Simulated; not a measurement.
Structure: Cu2Te built on the antifluorite prototype, at its r2SCAN minimum. The symmetry is Fm-3m (No. 225, cubic); a = 6.119 Å in the conventional setting, 19.09 Å³ an atom. Around Te lie 8 Cu at 2.65 Å; around Cu lie 4 Te at 2.65 Å.

The questions ask for values computed with a plane-wave code on this geometry. Note: simulated data, non-magnetic, for a generated structure that need not be the stable one.

Given (8×8×8 mesh): PBE gives no gap: the lowest nominally empty band dips 0.06 eV below the top of the last filled one (its bottom at L, the top at Γ), so the cell is a metal or semimetal at this level.

Question: Estimate the gap with LDA on 8×8×8.

Answer: LDA gives no gap: the lowest nominally empty band dips 0.15 eV below the top of the last filled one (its bottom at L, the top at Γ), so the cell is a metal or semimetal at this level.

Question: Estimate the gap with HSE06 on 6×6×6.

Answer: With HSE06 the gap is 0.89 eV and direct, at Γ.

Question: Roughly how does the cost of the HSE06+SOC run (4×4×4) compare with r2SCAN's (8×8×8)?

Answer: About 40 times as much (6 core-minutes against 9 core-seconds, on a shared machine).

Only the levels marked +SOC include spin-orbit coupling.

The meshes of the hybrids are coarse, so their gaps aren't converged to the digits shown.
